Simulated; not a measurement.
Input and command of a calculation (plane waves; scalar-relativistic PAW potentials unless the input names others):

```yaml
crystal:
  lattice:
    - [3.8667825768, 0.0, 0.0]
    - [0.0, 3.8667825768, 0.0]
    - [0.0, 0.0, 10.5838536233]
  atoms:
    - { symbol: "N", position: [0.5, 0.0, 0.6543106105], spin: 3.2 }
    - { symbol: "N", position: [0.0, 0.5, 0.3456893895], spin: 3.2 }
    - { symbol: O, position: [0.5, 0.0, 0.0938559503], spin: 2.25 }
    - { symbol: O, position: [0.0, 0.5, 0.9061440497], spin: 2.25 }
    - { symbol: F, position: [0.0, 0.0, 0.0], spin: 0.86 }
    - { symbol: F, position: [0.5, 0.5, 0.0], spin: 0.86 }
kpoints:
  mp_grid: { grid: [3, 3, 1] }
hamiltonian:
  xc: pbesol
scf:
  occupations: { method: gaussian, width: 0.02 }
  lower_state_search: "off"
output:
  forces: true
  eigenvalues: true
  stress: true
magnetization:
  spin_polarized: true
```

```bash
dft run input.yaml --threads 1 --pin off --max-ram 2560MiB --backend cpu --events-out ev --progress --plain --runs-dir out
```

Abridged log:
```
Basis set: ecut = 420 eV, 3091 PW (Γ), exchange–correlation on 54×54×144 points (8 copies of the dense FFT grid, shifted against one another)
Bands: 31, of which v1, the nominal top of the filled ones, is band 18 counted from 1 (17 counted from 0)
Symmetry: 16 space group operations
k-points: 3 of 9
SCF iter   1: F=—  HF=-3452.773122 eV  |F-HF|=—  |Δ(HF+E_count)|=         —  Δρ=2.40e-2 (↑1.44e-2 ↓2.40e-2) dr2=1.22e0  dr2_m=2.46e-1  M=12.000 μB ∫|m|=12.000 μB  β_m=0.30  ethr=3.10e-3  ⟨swp⟩=7.3  Hψ=795  notcnv=0
spin=Collinear: Resta preconditioning applied to the charge; magnetization (m = ρ↑ − ρ↓) channel mixes plain (no charge-response kernel on spin).
SCF iter   2: F=—  HF=-3452.722440 eV  |F-HF|=—  |Δ(HF+E_count)|=   5.07e-2  Δρ=1.67e-2 (↑8.92e-3 ↓1.67e-2) dr2=4.89e-1  dr2_m=1.64e-1  M=12.000 μB ∫|m|=12.000 μB  β_m=0.30  ethr=3.10e-3  ⟨swp⟩=2.0  Hψ=286  notcnv=0  defer=16
SCF iter   3: F=—  HF=-3452.729199 eV  |F-HF|=—  |Δ(HF+E_count)|=   6.76e-3  Δρ=1.22e-2 (↑1.04e-2 ↓1.22e-2) dr2=1.96e-1  dr2_m=1.29e-1  M=12.000 μB ∫|m|=12.001 μB  β_m=0.30  ethr=1.36e-3  ⟨swp⟩=2.2  Hψ=328  notcnv=0  defer=20
SCF iter   4: F=—  HF=-3452.778518 eV  |F-HF|=—  |Δ(HF+E_count)|=   4.93e-2  Δρ=8.62e-3 (↑8.62e-3 ↓6.70e-3) dr2=2.39e-2  dr2_m=7.80e-2  M=12.000 μB ∫|m|=12.002 μB  β_m=0.30  ethr=5.45e-4  ⟨swp⟩=2.0  Hψ=272  notcnv=0  defer=21
SCF iter   5: F=—  HF=-3452.827314 eV  |F-HF|=—  |Δ(HF+E_count)|=   4.88e-2  Δρ=6.33e-3 (↑4.25e-3 ↓6.33e-3) dr2=1.21e-2  dr2_m=3.96e-2  M=12.000 μB ∫|m|=12.004 μB  β_m=0.30  ethr=6.65e-5  ⟨swp⟩=2.5  Hψ=352  notcnv=0  defer=21
SCF iter   6: F=—  HF=-3452.841579 eV  |F-HF|=—  |Δ(HF+E_count)|=   1.43e-2  Δρ=4.12e-3 (↑3.91e-3 ↓4.12e-3) dr2=1.12e-3  dr2_m=2.32e-2  M=12.000 μB ∫|m|=12.005 μB  β_m=0.30  ethr=3.37e-5  ⟨swp⟩=2.0  Hψ=325  notcnv=0  defer=21
SCF iter   7: F=—  HF=-3452.851228 eV  |F-HF|=—  |Δ(HF+E_count)|=   9.65e-3  Δρ=3.07e-3 (↑3.07e-3 ↓2.99e-3) dr2=1.07e-3  dr2_m=1.31e-2  M=12.000 μB ∫|m|=12.006 μB  β_m=0.30  ethr=3.10e-6  ⟨swp⟩=2.0  Hψ=343  notcnv=0  defer=21
Mixer restart at iter 7: flushing history
spin-set hold released at iteration 7 (site moments contracting): the magnetisation degrees of freedom join the quasi-Newton model from the next iteration; the mixer history was flushed
SCF iter   8: F=—  HF=-3452.855676 eV  |F-HF|=—  |Δ(HF+E_count)|=   4.45e-3  Δρ=2.48e-3 (↑2.30e-3 ↓2.48e-3) dr2=1.26e-3  dr2_m=8.02e-3  M=12.000 μB ∫|m|=12.008 μB  β_m=0.64  ethr=2.98e-6  ⟨swp⟩=2.0  Hψ=324  notcnv=0  defer=21
SCF iter   9: F=—  HF=-3452.864234 eV  |F-HF|=—  |Δ(HF+E_count)|=   8.56e-3  Δρ=4.18e-3 (↑1.21e-3 ↓4.18e-3) dr2=3.54e-2  dr2_m=5.37e-3  M=12.000 μB ∫|m|=12.009 μB  β_m=0.39  ethr=2.98e-6  ⟨swp⟩=2.0  Hψ=330  notcnv=0  defer=21  recentre
SCF iter  10: F=—  HF=-3452.860822 eV  |F-HF|=—  |Δ(HF+E_count)|=   3.41e-3  Δρ=6.84e-4 (↑6.73e-4 ↓6.84e-4) dr2=2.55e-5  dr2_m=6.64e-4  M=12.000 μB ∫|m|=12.010 μB  β_m=0.68  ethr=2.98e-6  ⟨swp⟩=2.0  Hψ=340  notcnv=0  defer=21
SCF iter  11: F=—  HF=-3452.861262 eV  |F-HF|=—  |Δ(HF+E_count)|=   4.40e-4  Δρ=5.71e-5 (↑2.26e-5 ↓5.71e-5) dr2=4.26e-6  dr2_m=1.84e-6  M=12.000 μB ∫|m|=12.011 μB  β_m=0.84  ethr=7.09e-8  ⟨swp⟩=2.2  Hψ=384  notcnv=0  defer=21
SCF iter  12: F=—  HF=-3452.861228 eV  |F-HF|=—  |Δ(HF+E_count)|=   3.43e-5  Δρ=3.08e-5 (↑3.80e-6 ↓3.08e-5) dr2=1.68e-6  dr2_m=3.66e-7  M=12.000 μB ∫|m|=12.011 μB  β_m=0.92  ethr=1.18e-8  ⟨swp⟩=2.2  Hψ=230  notcnv=0  defer=21
SCF iter  13: F=-3452.861228 eV  HF=-3452.861228 eV  |F-HF|=1.45e-8  |Δ(HF+E_count)|=   1.56e-7  Δρ=2.13e-6 (↑2.13e-6 ↓2.01e-6) dr2=2.88e-8  dr2_m=1.23e-9  M=12.000 μB ∫|m|=12.011 μB  β_m=0.91  ethr=2.78e-10  ⟨swp⟩=8.5  Hψ=750  notcnv=0
SCF iter  14: F=-3452.861228 eV  HF=-3452.861228 eV  |F-HF|=1.39e-8  |Δ(HF+E_count)|=   1.99e-9  Δρ=2.86e-6 (↑8.16e-7 ↓2.86e-6) dr2=1.71e-8  dr2_m=2.91e-9  M=12.000 μB ∫|m|=12.011 μB  β_m=1.00  ethr=8.00e-11  ⟨swp⟩=2.7  Hψ=570  notcnv=0
Mixer restart at iter 14: flushing history
SCF iter  15: F=-3452.861227 eV  HF=-3452.861228 eV  |F-HF|=6.99e-7  |Δ(HF+E_count)|=   8.35e-8  Δρ=1.90e-5 (↑3.08e-6 ↓1.90e-5) dr2=7.88e-7  dr2_m=9.57e-8  M=12.000 μB ∫|m|=12.011 μB  β_m=1.00  ethr=4.74e-11  ⟨swp⟩=2.0  Hψ=256  notcnv=0  κ⁻¹=1.0e0(r=1)
SCF iter  16: F=-3452.861228 eV  HF=-3452.861228 eV  |F-HF|=1.62e-9  |Δ(HF+E_count)|=   8.48e-8  Δρ=9.33e-7 (↑4.26e-7 ↓9.33e-7) dr2=1.85e-9  dr2_m=1.99e-10  M=12.000 μB ∫|m|=12.011 μB  ethr=4.74e-11  ⟨swp⟩=1.7  Hψ=490  notcnv=0
SCF 1 converged in 16 iterations: F = -3452.861228 eV  dr2 = 1.85e-9
SCF converged after 16 iterations
an eigenvalue changed by more than its tolerance at an iteration that met the thresholds in force, so the SCF went on 2 times, its first undamped step at iteration 14: the last check found none over its tolerance
Magnetization: 12.0000 μB (24.0000 up, 12.0000 down)
Absolute magnetization: 12.0113 μB (∫|ρ↑−ρ↓|, with the PAW one-centre terms)
Spin contamination: 0.0196 ħ² per cell (⟨S²⟩ above its minimum at these occupations)
Per-site moments (μB) at R_I (Å): [(2.91364092, 1.57509070), (2.91364092, 1.57509070), (2.04910883, 0.89663128), (2.04910883, 0.89663128), (0.77406642, 0.89663128), (0.77406642, 0.89663128)]
Free energy (F): -3452.861228 eV
Harris-Foulkes:  -3452.861228 eV  (|F-HF|=1.62e-9)
Internal energy: -3452.861228 eV  (E = F + TS)
E sigma→0 (E₀):  -3452.861228 eV
Fermi energy:    -4.143458 eV
--- Forces (eV/Å), atoms counted from 1 ---
  atom   1  N      0.00000000     0.00000000     0.00361337
  atom   2  N      0.00000000     0.00000000    -0.00361337
  atom   3  O      0.00000000     0.00000000    -0.24307401
  atom   4  O      0.00000000     0.00000000     0.24307401
  atom   5  F      0.00000000     0.00000000     0.00000000
  atom   6  F      0.00000000     0.00000000     0.00000000
--- Stress (GPa, compression-positive) ---
       -1.132126       0.000000       0.000000
        0.000000      -1.132126       0.000000
        0.000000       0.000000      -0.472156
  P = ⅓ Tr σ = -0.9121 GPa (-9.121 kbar)
```

Apart from outputs, empty bands and the relaxation, which only the reference makes, the input differs from a reference run on usual settings in kpoints.mp_grid.grid: [10, 10, 4] → [3, 3, 1]; hamiltonian.xc: "pbe" → "pbesol"; scf.lower_state_search: not typed → "off"; basis.ecutwfc: 420 → not typed. The reference, at the same geometry, ended its own course with pressure 0.02 GPa, largest force 0.000 eV/Å, gap on the mesh 0.57 eV. This run converged in 16 SCF iterations with a total energy on another zero, pressure -0.91 GPa, largest force 0.243 eV/Å, gap on the mesh 0.67 eV. Its k mesh is looser than usual. The Hamiltonian differs as well, so the change in the result can't be put down to that alone.

The run took 4.3 s on 1 thread of Arm Neoverse V1 (shared host), peak memory 0.34 GiB.